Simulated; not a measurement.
Level of theory: DFT PBE, scalar-relativistic, plane waves, PAW. Settings: cutoff 420 eV, Γ-centred meshes spaced at most about 0.3 Å⁻¹, and about 0.25 Å⁻¹ or finer for metals (2π included), Gaussian smearing. No spin polarisation in the final relaxations.

These are static total energies at zero pressure.

Two forms of La2Se3 were relaxed alike.

A.

```
CELL_PARAMETERS angstrom
2.23734 1.29173 10.52953
-2.23734 1.29173 10.52953
0.00000 -2.58346 10.52953
ATOMIC_POSITIONS crystal
La 0.60571 0.60571 0.60571
La 0.39429 0.39429 0.39429
Se 0.76898 0.76898 0.76898
Se 0.23102 0.23102 0.23102
Se 0.00000 0.00000 0.00000
```

B.

```
CELL_PARAMETERS angstrom
-3.08693 3.08693 5.59505
3.08693 -3.08693 5.59505
3.08693 3.08693 -5.59505
ATOMIC_POSITIONS crystal
La 0.00000 0.50000 0.50000
La 0.50000 0.00000 0.50000
Se 0.00000 0.00000 0.00000
Se 0.75000 0.25000 0.50000
Se 0.25000 0.75000 0.50000
```

**Question.** Which is lower in energy, and by how much?

**Answer.** A is lower, by 0.91 eV/atom. A has the tetradymite type, space group R-3m (No. 166), 36.5 Å³/atom and a gap of 2.18 eV on its mesh; B has space group I4/mmm (No. 139), 42.7 Å³/atom and no gap. Counting Se atoms around La (those within 1.25 times the shortest such distance or 1.15 times the sum of covalent radii, 1.27 where that leaves under three; a plus sign parts nearer from farther groups), A has La 3+3 and B has La 2+2. In A, La has 3 Se at 2.89 Å and 3 Se at 3.22 Å; around Se on a site of symmetry 3m lie 3 La at 2.89 Å; Se on a site of symmetry -3m is surrounded by 6 La at 3.22 Å. In B, La has 2 Se at 2.80 Å and 2 Se at 3.09 Å; around Se on a site of symmetry 4/mmm lie 4 La at 3.09 Å; Se on a site of symmetry -4m2 is surrounded by 2 La at 2.80 Å. Both come from invented guesses.

Weakly bound directions are ill-defined at this level, which has no dispersion term (R-3m), and this can change margins and order among such cells. Kohn–Sham gaps at this level usually fall short of measured ones. Cells relaxed within their symmetry can be saddle points.

Cost: of two of the runs behind this (PBE cell relaxation; inputs of 5 atoms), the shorter took 67 s of wall time and the longer 4.9 min, on one thread of Arm Neoverse N1 or Intel Xeon 6975P-C (Granite Rapids). Launch command: `dft run input.yaml --threads 1 --pin off --max-ram 2560MiB --backend cpu --events-out ev --progress --plain --runs-dir out`. The hosts were shared, so the times are rough. The program was a development build.
